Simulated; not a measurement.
The cell is a free-standing buckled honeycomb monolayer of Sb; cell and atoms were relaxed with r2SCAN. In-plane lattice: a = 4.105 Å, b = 4.105 Å, γ = 120.0°; thickness between the outer nuclei 1.61 Å. Sb is surrounded by 3 Sb at 2.87 Å.

```yaml
crystal:
  lattice:
    - [4.10518, 0.00000, 0.00000]
    - [-2.05259, 3.55519, 0.00000]
    - [0.00000, 0.00000, 26.85525]
  atoms:
    - { symbol: Sb, position: [0.33333, 0.66667, 0.31498] }
    - { symbol: Sb, position: [0.66667, 0.33333, 0.37493] }
```
Periodic in the plane only; c spans the vacuum.

The questions ask for values computed with an electronic-structure code on this geometry. All values are calculated for a non-magnetic cell, which may be hypothetical.

Problem. Is there a gap with LDA, and of what kind?

Solution. The LDA gap is indirect, 1.28 eV (Γ to Γ–M (0.61 of the way from Γ)), below the direct gap of 1.52 eV at Γ.

Problem. Estimate the gap with r2SCAN on 12×12×1.

Solution. The r2SCAN gap is indirect, 1.60 eV (Γ to Γ–M (0.61 of the way from Γ)), below the direct gap of 2.04 eV at Γ. The gap differs by +0.32 eV from LDA's.

Problem. How does the gap change from LDA to HSE06 (6×6×1)?

Solution. The HSE06 gap is indirect, 1.84 eV (Γ to Γ–M (0.61 of the way from Γ)), below the direct gap of 2.27 eV at Γ. The gap differs by +0.56 eV from LDA's.

Problem. Estimate the gap with HSE06+SOC on 6×6×1.

Solution. With HSE06+SOC the valence top lies at Γ and the conduction bottom at Γ–M (0.61 of the way from Γ), 1.54 eV higher; the smallest vertical gap, at Γ, is 1.90 eV. Spin-orbit coupling itself accounts for -0.31 eV. The gap differs by +0.26 eV from LDA's.

Problem. Estimate the gap with r2SCAN0 on 6×6×1.

Solution. The r2SCAN0 gap is indirect, 2.61 eV (Γ to Γ–M (0.61 of the way from Γ)), below the direct gap of 3.10 eV at Γ. The gap differs by +1.33 eV from LDA's.

Problem. Order these levels by the gap that they give, smallest first.
A. LDA
B. PBE
C. HSE06
D. PBE0
E. r2SCAN0
F. r2SCAN

Solution. A (1.28 eV), B (1.34 eV), F (1.60 eV), C (1.84 eV), D (2.46 eV), E (2.61 eV).

Only the levels marked +SOC include spin-orbit coupling.

Where an edge lies off the special points, it is a point of the mesh or the k point where a search put PBE's edge or least direct gap, reused for the other functionals, whose own edges may lie a little apart.

The meshes of the hybrids are coarse, so their gaps aren't converged to the digits shown.

Set aside, since their points miss a band edge that the other levels read or their mesh is too coarse: LC-ωPBE.

Time and hardware: 9 timed runs behind this (inputs of 2 atoms) took 5.3 to 57 s of wall time each (median 14 s), on 2 threads of AMD EPYC 7R13 (Zen 3), plus one NVIDIA H100 GPU for 6 of the runs. Among them: LDA single point, 5.3 s on 2 threads; PBE band structure, 6.5 s on 2 threads; r2SCAN relaxation, 12 s on one NVIDIA H100 GPU, with 2 threads; r2SCAN single point, 14 s on 2 threads; r2SCAN0 single point, 36 s on one NVIDIA H100 GPU, with 2 threads; HSE06 single point, 44 s on one NVIDIA H100 GPU, with 2 threads. This isn't a like-for-like benchmark. The hosts were shared with other jobs. The program was a development build.
